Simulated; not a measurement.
Crystal: SnO2, fluorite type, 3 atoms in the cell.

These are results of r²SCAN, all-electron LAPW, point nucleus, not measurements.

k-mesh 12×12×12 Γ-centred; Fermi–Dirac smearing of 0.1 eV; no spin polarisation; no spin–orbit coupling.

What equilibrium volume, lattice constant and bulk modulus does this give?

V₀ = 10.842 Å³/atom (a₀ = 5.067 Å), B₀ = 227 GPa, B₀′ = 4.82. The points behind the fit:

```json
{"V (Å³/atom)": "10.429", "a (Å)": "5.0019", "E − E(min) (meV/atom)": "11.65", "P (GPa)": "9.67"}
{"V (Å³/atom)": "10.769", "a (Å)": "5.0557", "E − E(min) (meV/atom)": "0.00", "P (GPa)": "1.56"}
{"V (Å³/atom)": "11.109", "a (Å)": "5.1084", "E − E(min) (meV/atom)": "4.09", "P (GPa)": "-5.20"}
{"V (Å³/atom)": "11.449", "a (Å)": "5.1600", "E − E(min) (meV/atom)": "21.29", "P (GPa)": "-10.83"}
{"V (Å³/atom)": "11.789", "a (Å)": "5.2106", "E − E(min) (meV/atom)": "49.41", "P (GPa)": "-15.52"}
```

This cubic structure is a model: it isn't the usual form of the substance at ambient conditions, and such phases are metastable or hypothetical.
